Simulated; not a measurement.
# Property card for PrZn

Computed with an electronic-structure code, DFT PBE, scalar-relativistic, plane waves, PAW, and for the lanthanide a 4f-in-core norm-conserving potential.

Cutoff 660 eV; k points 16×16×16 on the computed 2-atom cell (Γ-centred); Gaussian smearing, width 0.10 eV; no spin polarisation.

The structure is relaxed at this level of theory with its symmetry kept, and needn't be the ground state of this composition.

```yaml
crystal:
  lattice:
    - [0.00000, 3.09879, 3.09879]
    - [3.09879, 0.00000, 3.09879]
    - [3.09879, 3.09879, 0.00000]
  atoms:
    - { symbol: Pr, position: [0.00000, 0.00000, 0.00000] }
    - { symbol: Zn, position: [0.50000, 0.50000, 0.50000] }
```

| Quantity | Value |
| --- | --- |
| Space group | Fm-3m (No. 225) |
| Volume per atom | 29.76 Å³ |
| Kohn–Sham band gap | none (metal) |
| Density of states at the Fermi level | 3.9 states/eV per cell |

Spin-orbit coupling is left out, which matters for the bands of heavy elements.

Another cell of PrZn relaxed alike, in Pm-3m, lies 0.31 eV/atom lower, so this cell isn't the stable form at this level.

The cell was found from a structure generator's guess, not taken from experiment.

The lanthanide is trivalent by construction, without f bands, f moments or other valences.

Wall times with 2 atoms in the input, where recorded: PBE single point, 31 s; PBE cell relaxation (2 runs), 34 to 41 s each. They ran on one thread of Arm Neoverse V2. Each time covers all that its run computed. The hosts were shared with other jobs. The program was a development build.
